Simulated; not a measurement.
# CsH: levels with and without spin–orbit coupling

```
Cs H
1.0
     0.00000    3.49978    3.49978
     3.49978    0.00000    3.49978
     3.49978    3.49978    0.00000
Cs H
1 1
Direct
  0.00000 0.00000 0.00000
  0.25000 0.25000 0.25000
```

Atoms are numbered in the order listed.

The structure comes from a relaxation in the same program, started in the zincblende type, and has space group F-43m. Whether it is a known phase or the ground state wasn't checked.

Levels of theory: DFT, PBE, all-electron LAPW, scalar-relativistic; DFT, PBE, all-electron LAPW, Dirac equation with spin-orbit coupling.

The runs use a Γ-centred 11×11×11 k mesh, Fermi–Dirac smearing of 0.05 eV, basis error target 0.5 meV/atom, no spin polarisation.

Levels between -6 and 4 eV, each run counted from its own valence-band top. Scalar levels are listed once for both spins; with the coupling every spinor state is counted. Levels near the edges of the range can cross them.

Question: At U (-0.375, -0.375, 0.250) the scalar-relativistic levels are -0.03, 3.36. What are they with spin–orbit coupling?

Answer: -0.12, -0.04, 3.31, 3.32.

Question: Without the coupling the gap is 2.87 eV, indirect from W (-0.5, -0.25, 0.25) to X (-0.5, -0.5, 0) (the direct gap is only 0.04 eV larger). And with it?

Answer: 2.82 eV, indirect from W (-0.5, -0.25, 0.25) to X (-0.5, -0.5, 0).

Of two timed runs behind this (inputs of 2 atoms), the shorter needed 19 s of wall time and the longer 49 s, on one thread of Intel Xeon Platinum 8259CL (Skylake/Cascade Lake), where recorded. Launch command: `dft run input.yaml --threads 1 --pin off --max-ram 2048MiB --backend cpu --events-out ev --progress --plain --runs-dir out`. Some hosts were shared, so the times are rough. The program was a development build.
